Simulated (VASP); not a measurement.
# AgI: screened Coulomb integrals of an active space by constrained RPA

AgI, molecule in box, 2 atoms in the cell. PBE, constrained RPA for the effective Coulomb interaction; PAW potentials Ag_GW, I_GW (PBE set).

Room added around the molecule (Å): 8; Target states: HOMO-1 to LUMO+2; Empty bands asked for: 203; Cutoff of the response function (eV): 80.

## Input

INCAR.step1:
```
ALGO     = Normal         # electronic algorithm
EDIFF    = 1E-7           # SCF threshold, eV
ENCUT    = 350            # plane-wave cutoff, eV
GGA      = PE             # functional
ISMEAR   = -1             # smearing method
LASPH    = T              # aspherical terms in the spheres
LCHARG   = F              # write CHGCAR
LWAVE    = T              # write WAVECAR
NELM     = 150            # most SCF steps
PREC     = Accurate       # precision mode
SIGMA    = 0.02           # smearing width, eV
```

INCAR.step2, as INCAR.step1 but for:
```
- NELM = 150
+ LOPTICS = T
+ NBANDS = 212
+ NELM = 40
+ NELMIN = 12
```

INCAR.step3:
```
ALGO = CRPA ; ENCUT = 350
ENCUTGW = 80 ; GGA = PE
ISMEAR = -1 ; LASPH = True
LCHARG = False ; LOCALIZED_BASIS = BLOCH
LWAVE = False ; NBANDS = 212
NCRPA_BANDS = 8 9 10 11 12 ; NTARGET_STATES = 8 9 10 11 12
PREC = Accurate ; PRECFOCK = Fast
SIGMA = 0.02
```

KPOINTS:
```
k-points
0
Gamma
  1 1 1
```

POSCAR:
```
AgI
1.0
    8.0000000000      0.0000000000      0.0000000000
    0.0000000000      8.0000000000      0.0000000000
    0.0000000000      0.0000000000     10.5400000000
Ag I
1 1
Direct
    0.5000000000      0.5000000000      0.3792874300
    0.5000000000      0.5000000000      0.6207125700
```

Commands (each step's output is kept before the next begins):
```
cat potpaw_PBE.64/Ag_GW/POTCAR potpaw_PBE.64/I_GW/POTCAR > POTCAR
cp INCAR.step1 INCAR
mpirun -np 4 vasp_std > vasp.out
cp INCAR.step2 INCAR
mpirun -np 4 vasp_std > vasp.out
cp INCAR.step3 INCAR
mpirun -np 4 vasp_std > vasp.out
```

## Result

- Screened Coulomb integral, mean over all pairs of target states (eV): 5.38
- Bare Coulomb integral, mean over all pairs (eV): 6.47

Target levels:

| Band | Energy (eV) | Occupation |
|---|---|---|
| 8 | -5.00 | 1.00 |
| 9 | -5.00 | 1.00 |
| 10 | -3.06 | 0.00 |
| 11 | 0.24 | 0.00 |
| 12 | 0.24 | 0.00 |

Screened density-density integrals (eV):

| Band | 8 | 9 | 10 | 11 | 12 |
|---|---|---|---|---|---|
| 8 | 7.16 | 6.53 | 5.03 | 4.82 | 4.76 |
| 9 | 6.53 | 7.16 | 5.03 | 4.76 | 4.82 |
| 10 | 5.03 | 5.03 | 6.13 | 5.33 | 5.33 |
| 11 | 4.82 | 4.76 | 5.33 | 5.52 | 5.04 |
| 12 | 4.76 | 4.82 | 5.33 | 5.04 | 5.52 |

Screened exchange integrals (eV):

| Band | 8 | 9 | 10 | 11 | 12 |
|---|---|---|---|---|---|
| 8 | 7.16 | 0.45 | 0.11 | 0.15 | 0.06 |
| 9 | 0.45 | 7.16 | 0.11 | 0.06 | 0.15 |
| 10 | 0.11 | 0.11 | 6.13 | 0.49 | 0.49 |
| 11 | 0.15 | 0.06 | 0.49 | 5.52 | 0.33 |
| 12 | 0.06 | 0.15 | 0.49 | 0.33 | 5.52 |

Bare density-density integrals (eV):

| Band | 8 | 9 | 10 | 11 | 12 |
|---|---|---|---|---|---|
| 8 | 9.97 | 9.09 | 5.65 | 5.32 | 5.22 |
| 9 | 9.09 | 9.97 | 5.65 | 5.22 | 5.32 |
| 10 | 5.65 | 5.65 | 7.58 | 6.45 | 6.45 |
| 11 | 5.32 | 5.22 | 6.45 | 6.68 | 6.12 |
| 12 | 5.22 | 5.32 | 6.45 | 6.12 | 6.68 |

Limits: bands 8 and 9 have equal energies; bands 11 and 12 have equal energies, and equal levels are mixed arbitrarily, so single integrals with them aren't fixed; another level lies only 0.13 eV from the targets, so small changes of the settings can swap it in.

VASP 6.6.1 took 69 s on 4 cores (Intel Xeon Platinum 8488C (Sapphire Rapids)), a shared host.
